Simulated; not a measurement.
The cell is an ordered 8-atom cell of InBAs2 on the zincblende lattice (Pmn2_1); cell and atoms were relaxed with r2SCAN. The symmetry is Pmn2_1 (No. 31, orthorhombic); conventional cell a = 3.773 Å, b = 7.847 Å, c = 5.415 Å, 20.04 Å³ an atom. B has 4 As at 2.08–2.22 Å; As has 3 B at 2.11–2.22 Å and 1 In at 2.63 Å; In has 4 As at 2.57–2.63 Å; As has 1 B at 2.08 Å and 3 In at 2.57–2.62 Å.

```
CELL_PARAMETERS angstrom
3.77301 0.00000 0.00000
0.00000 7.84720 0.00000
0.00000 0.00000 5.41512
ATOMIC_POSITIONS crystal
B 0.00000 0.59832 0.01214
As 0.50000 0.58657 0.79565
B 0.50000 0.40168 0.51214
As 0.00000 0.41343 0.29565
In 0.00000 0.14410 0.00594
As 0.50000 0.16581 0.68626
In 0.50000 0.85590 0.50594
As 0.00000 0.83419 0.18626
```

3 runs of the program on this cell differ in the functional (and in the settings that go with it). Levels are in eV from each run's valence top; v1 is the last filled band, c1 the first empty one.

Run A, mean stress -0.5 GPa (compression positive):

| point | v2 | v1 | c1 | c2 |
| --- | --- | --- | --- | --- |
| Γ | -0.92 | 0.00 | 0.40 | 1.00 |
| X | -2.10 | -2.10 | 1.03 | 1.03 |
| S | -2.89 | -2.89 | 2.03 | 2.03 |

Run B, mean stress 0.0 GPa (compression positive):

| point | v2 | v1 | c1 | c2 |
| --- | --- | --- | --- | --- |
| Γ | -0.89 | 0.00 | 0.07 | 0.57 |
| X | -2.03 | -2.03 | 0.76 | 0.76 |
| S | -2.78 | -2.78 | 1.67 | 1.67 |

Run C, mean stress +1.9 GPa (compression positive):

| point | v2 | v1 | c1 | c2 |
| --- | --- | --- | --- | --- |
| Γ | -0.89 | -0.16 | -0.01 | 0.23 |
| X | -1.96 | -1.96 | 0.48 | 0.48 |
| S | -2.70 | -2.70 | 1.43 | 1.43 |

Task: Match the runs to PBE, r2SCAN, HSE06.

Result: A is HSE06, B is r2SCAN, C is PBE. In order of the gap: PBE none (overlap 0.13), r2SCAN 0.07, HSE06 0.40 eV. The stress vanishes for r2SCAN, which relaxed the cell.

Spin-unpolarised throughout. Whether this structure exists isn't addressed.

Spin-orbit coupling is left out, which matters wherever the heavy atoms make up the band edges.

The stress of a hybrid is loosely converged in these runs.

Where bands overlap, v1 and c1 are numbered by the electron count and aren't everywhere filled or empty.

Where bands overlap the cell is a metal at that level, and these k meshes limit energies, forces and stress. Overlaps of a few tenths of an eV in semilocal functionals can be an artefact that a hybrid or GW lifts.

The meshes of the hybrids are coarse, so their gaps aren't converged to the digits shown.

Wall time of the runs with 8 atoms in the input: PBE band structure, 26 s; r2SCAN single point, 31 s; PBE relaxation, 53 s; r2SCAN relaxation, 75 s; HSE06 single point, 2.2 min. They ran on 4 threads of Arm Neoverse V2. Launch command: `dft run input.yaml --threads 4 --pin off --max-ram 6451MiB --backend cpu --events-out ev --progress --plain --runs-dir out`. This isn't a like-for-like benchmark. The hosts were shared with other jobs. The program was a development build.
